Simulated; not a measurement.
Computed with DFT PBE, scalar-relativistic, plane waves, PAW. Cutoff 420 eV, Γ-centred meshes of about 0.25 Å⁻¹ or finer for metals and 0.3 Å⁻¹ for insulators (2π included), Gaussian smearing. No spin polarisation.

These are static total energies at zero pressure.

Compare these two cells of Na₂PbSe, each relaxed at this level.

A.

```
CELL_PARAMETERS angstrom
4.59640 0.00000 0.00000
-2.29820 3.98060 0.00000
0.00000 0.00000 13.16126
ATOMIC_POSITIONS crystal
Na 0.00000 0.00000 0.80718
Na 0.00000 0.00000 0.30718
Na 0.33333 0.66667 0.98652
Na 0.66667 0.33333 0.48652
Pb 0.33333 0.66667 0.63320
Pb 0.66667 0.33333 0.13320
Se 0.33333 0.66667 0.41363
Se 0.66667 0.33333 0.91363
```

B.

```
CELL_PARAMETERS angstrom
4.61175 0.00000 0.00000
-2.30588 3.99389 0.00000
0.00000 0.00000 6.40052
ATOMIC_POSITIONS crystal
Na 0.33333 0.66667 0.67593
Na 0.66667 0.33333 0.32407
Pb 0.00000 0.00000 0.00000
Se 0.00000 0.00000 0.50000
```

Question: Which form is favoured at zero pressure, and by what margin per atom?

Answer: B is lower, by 16 meV/atom. A has space group P6_3mc (No. 186), 30.1 Å³/atom and no gap on its mesh; B has space group P-3m1 (No. 164), 29.5 Å³/atom and no gap. Counting Na or Pb atoms around Se (for each partner element, those within 1.25 times its shortest distance or 1.15 times the sum of covalent radii, where it is the nearest in units of that sum or under 1.3; a plus sign parts groups by distance over the sum of covalent radii), A has Se 7 and B has Se 6+2. In A, Na on its first site has 3 Se at 3.00 Å, 3 Pb at 3.51 Å and 3 Na at 3.55 Å; around Pb lie 1 Se at 2.89 Å, 3 Na at 3.28 Å and 3 Na at 3.51 Å; Se is surrounded by 3 Na at 2.82 Å, 1 Pb at 2.89 Å and 3 Na at 3.00 Å; 1 more site not described. In B, Na is surrounded by 3 Se at 2.89 Å, 3 Pb at 3.38 Å and 3 Na at 3.49 Å; Pb has 2 Se at 3.20 Å and 6 Na at 3.38 Å; around Se lie 6 Na at 2.89 Å and 2 Pb at 3.20 Å. Both come from trial cells of a structure search, whose lowest cell (Cm, 26.2 Å³/atom) lies 13 meV/atom below the lower of the two.

The k mesh leaves some 4 meV/atom of noise in the energy of each metallic cell. These runs have no spin–orbit coupling, which can matter for Pb. Cells relaxed within their symmetry can be saddle points. Some candidate types were left out of the draw beforehand, so a known form may be missing.

Run times: 3 of the runs behind this (PBE cell relaxation; inputs of 4 to 8 atoms) needed 7.3 to 14 min of wall time each, on one thread of Arm Neoverse N1. Launch command: `dft run input.yaml --threads 1 --pin off --max-ram 2560MiB --backend cpu --events-out ev --progress --plain --runs-dir out`. The hosts were shared with other jobs. The program was a development build.
